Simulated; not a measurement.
Theory: DFT PBE, scalar-relativistic, plane waves, PAW. Several structures of MgW from a search were relaxed, and the powder pattern of one of them was computed from 10° to 70° in 2θ (λ = 1.5406 Å).

Cu Kα1 powder pattern (kinematic, no thermal factors).
2θ (°) (relative intensity): 18.03 (100), 36.52 (32), 36.90 (54), 38.43 (84), 44.12 (58), 48.02 (26), 56.07 (6), 57.46 (16), 62.86 (20), 65.45 (18), 68.51 (19)

Problem. Which structure gives it?
A. Space group Cmmm (No. 65), orthorhombic, a = 3.378 Å, b = 4.273 Å, c = 4.739 Å. Around Mg lie 4 Mg at 2.72 Å, 4 W at 2.91 Å, 4 W at 3.19 Å and 2 Mg at 3.38 Å; around W lie 4 W at 2.72 Å, 4 Mg at 2.91 Å, 4 Mg at 3.19 Å and 2 W at 3.38 Å.
B. Space group P4/mmm (No. 123), tetragonal, a = 2.717 Å, c = 4.639 Å. Around Mg lie 4 Mg at 2.72 Å and 8 W at 3.01 Å; around W lie 4 W at 2.72 Å and 8 Mg at 3.01 Å.
C. Space group Fd-3m (No. 227), cubic, a = 6.473 Å. Around Mg lie 4 Mg at 2.80 Å, 4 W at 2.80 Å and 6 W at 3.24 Å; around W lie 4 Mg at 2.80 Å, 4 W at 2.80 Å and 6 Mg at 3.24 Å.
D. Space group R-3m (No. 166), trigonal, a = 2.850 Å, c = 14.751 Å. Mg is surrounded by 6 Mg at 2.85 Å and 6 W at 2.96 Å; W has 6 W at 2.85 Å and 6 Mg at 2.96 Å.

Solution. D. Its strongest line, at 2θ = 18.03°, has d = λ/(2 sin θ) = 4.917 Å and is the (0 0 3) reflection of the conventional R-3m cell with a = 2.850 Å, c = 14.751 Å. The others have their strongest lines at 38.4° (P4/mmm); 38.9° (Cmmm); 39.3° (Fd-3m). In energy it lies 74 meV/atom above the lowest of those shown.

These are computed cells and needn't be stable.

Run times: 4 of the runs behind this (PBE cell relaxation; inputs of 2 to 4 atoms) needed 7.1 to 75 s of wall time each, on one thread of Intel Xeon Platinum 8488C (Sapphire Rapids). Launch command: `dft run input.yaml --threads 1 --pin off --max-ram 2560MiB --backend cpu --events-out ev --progress --plain --runs-dir out`. The hosts were shared, and the program was a development build.
